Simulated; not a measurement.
Method: DFT PBE, scalar-relativistic, plane waves, PAW. Settings: cutoff 420 eV, Γ-centred meshes spaced at most about 0.3 Å⁻¹, and about 0.25 Å⁻¹ or finer for metals (2π included), Gaussian smearing. No spin polarisation in the final relaxations.

All energies are static (0 K, no zero-point motion). All come from trial cells, and lower structures may exist.

Task: Which of these relaxed structures of Zr4ScO is the lowest in energy?
A. Space group P4/mmm (No. 123), tetragonal, a = 2.993 Å, c = 13.009 Å. Zr on its first site is surrounded by 4 Zr at 2.99 Å, 4 Zr at 3.23 Å and 4 Sc at 3.33 Å; Zr on its second site is surrounded by 4 O at 2.58 Å, 5 Zr at 2.97–2.99 Å and 4 Zr at 3.23 Å; Sc has 4 Sc at 2.99 Å and 8 Zr at 3.33 Å; around O lie 8 Zr at 2.58 Å and 4 O at 2.99 Å.
B. Space group F-43m (No. 216), cubic, a = 8.984 Å. Zr has 1 O at 2.08 Å, 3 Zr at 2.95 Å, 3 Zr at 3.40 Å and 3 Sc at 3.70 Å; around Sc lie 12 Zr at 3.70 Å; around O lie 4 Zr at 2.08 Å.
C. Space group P6/mmm (No. 191), hexagonal, a = 5.204 Å, c = 5.364 Å. Around Zr lie 2 Zr at 2.64–2.72 Å, 3 Zr at 3.00 Å, 3 Sc at 3.28 Å and 3 O at 3.30 Å; around Sc lie 2 O at 2.68 Å and 12 Zr at 3.28 Å; O has 2 Sc at 2.68 Å and 12 Zr at 3.30 Å.
D. Space group Pmmm (No. 47), orthorhombic, a = 3.079 Å, b = 5.837 Å, c = 7.746 Å. Zr on its first site is surrounded by 5 Zr at 2.79–3.08 Å and 2 Sc at 2.92 Å; around Zr on its second site lie 2 O at 2.17 Å and 5 Zr at 2.92–3.08 Å; around Sc lie 4 Zr at 2.92 Å and 2 Sc at 3.08 Å; around O lie 4 Zr at 2.17 Å.

Result: A. It has space group P4/mmm (No. 123); the next, D, with space group Pmmm (No. 47), lies 0.43 eV/atom higher. Counting Sc or Zr atoms around O (for each partner element, those within 1.25 times its shortest distance or 1.15 times the sum of covalent radii, where it is the nearest in units of that sum or under 1.3), the lowest has O 8 and the next has O 4.

Cells relaxed within their symmetry can be saddle points. Some types were kept out of the candidates beforehand, so the set may lack a known form.

Run times: 4 of the runs behind this (PBE cell relaxation; inputs of 6 atoms) took 50 s to 2 min of wall time each, on one thread of Intel Xeon 6975P-C (Granite Rapids). Launch command: `dft run input.yaml --threads 1 --pin off --max-ram 2560MiB --backend cpu --events-out ev --progress --plain --runs-dir out`. The hosts were shared with other jobs. The program was a development build.
